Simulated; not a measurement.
CaI2 (CdI2 type), relaxed with r2SCAN+rVV10. Space group P-3m1 (No. 164), trigonal; conventional cell a = 4.468 Å, c = 6.973 Å, 40.19 Å³ an atom. Ca has 6 I at 3.13 Å; I has 3 Ca at 3.13 Å.

The axes x, y and z are those of this cell:
```yaml
crystal:
  lattice:
    - [4.46800, 0.00000, 0.00000]
    - [-2.23400, 3.86940, 0.00000]
    - [0.00000, 0.00000, 6.97318]
  atoms:
    - { symbol: Ca, position: [0.00000, 0.00000, 0.00000] }
    - { symbol: I, position: [0.33333, 0.66667, 0.25409] }
    - { symbol: I, position: [0.66667, 0.33333, 0.74591] }
```

Unstrained: PBE gives an indirect gap of 3.474 eV, from Γ to M; the least direct gap is 4.195 eV at Γ. With r2SCAN the valence top lies at Γ and the conduction bottom at M, 3.943 eV higher; the smallest vertical gap, at k = (0, 1/3, 1/4), is 4.714 eV. With HSE06 the valence top lies at Γ and the conduction bottom at M, 4.553 eV higher; the smallest vertical gap, at Γ, is 5.207 eV. Meshes: PBE 6×6×4, r2SCAN 6×6×4, HSE06 6×6×4. Strains are changes of length per length. After each strain the atoms were relaxed again with r2SCAN+rVV10 in this cell and within any symmetry left, so distortions that break it or need a larger cell weren't tested; points keep the names that they have in the unstrained zone. (Simulation; spin polarisation is off.)

**Question.** Estimate what isotropic -3.0 % on every length does to the gap.

**Answer.** PBE: the gap goes from 3.474 to 3.221 eV (-0.253 eV); with r2SCAN the top three valence levels at Γ, grouped 1+2 from the top over 237 meV, become 1+2 over 229 meV. r2SCAN: the gap goes from 3.943 to 3.678 eV (-0.265 eV). HSE06: the gap goes from 4.553 to 4.261 eV (-0.292 eV).

**Question.** Estimate what uniaxial -1.0 % along z, other directions held does to the gap.

**Answer.** PBE: the gap goes from 3.474 to 3.425 eV (-0.049 eV); with r2SCAN the top three valence levels at Γ, grouped 1+2 from the top over 237 meV, become 1+2 over 276 meV. r2SCAN: the gap goes from 3.943 to 3.892 eV (-0.051 eV). HSE06: the gap goes from 4.553 to 4.498 eV (-0.055 eV).

**Question.** For epitaxial -2.5 % in the xy plane, how far does the free direction move, and what happens to the gap?

**Answer.** The normal strain at zero normal stress is +1.82 %, 0.73 of the in-plane strain with the sign turned. PBE: the gap goes from 3.474 to 3.495 eV (+0.021 eV); with r2SCAN the top three valence levels at Γ, grouped 1+2 from the top over 237 meV, become 1+2 over 30 meV. r2SCAN: the gap goes from 3.943 to 3.967 eV (+0.024 eV). HSE06: the gap goes from 4.553 to 4.574 eV (+0.021 eV).

**Question.** Estimate what uniaxial -2.0 % along x, other directions held does to the gap.

**Answer.** PBE: the gap goes from 3.474 to 3.446 eV (-0.028 eV); with r2SCAN the top three valence levels at Γ, grouped 1+2 from the top over 237 meV, become 1+1+1 over 232 meV. r2SCAN: the gap goes from 3.943 to 3.913 eV (-0.030 eV). HSE06: the gap goes from 4.553 to 4.518 eV (-0.035 eV).

No spin-orbit coupling is included; it can move band edges with weight on the heavy atoms by tenths of an eV.

Coordinates of k points refer to the reciprocal vectors of the primitive cell of the runs.

The meshes of the hybrids are coarse, so their gaps aren't converged to the digits shown.

The splittings at Γ are without spin-orbit coupling, which is tenths of an eV in such compounds, regroups them and changes the shifts of the gap.

Wall times with 3 atoms in the input: PBE single point (5 runs), 1.5 to 2.8 s each; r2SCAN single point (5 runs), 3.1 to 6.9 s each; HSE06 single point (5 runs), 76 s to 1.9 min each. They ran on 4 threads of Arm Neoverse V2. Launch command: `dft run input.yaml --threads 4 --pin off --max-ram 4608MiB --backend cpu --events-out ev --progress --plain --runs-dir out`. The times give a sense of scale, and aren't a controlled comparison. The hosts were shared, so the times are rough. The program was a development build.
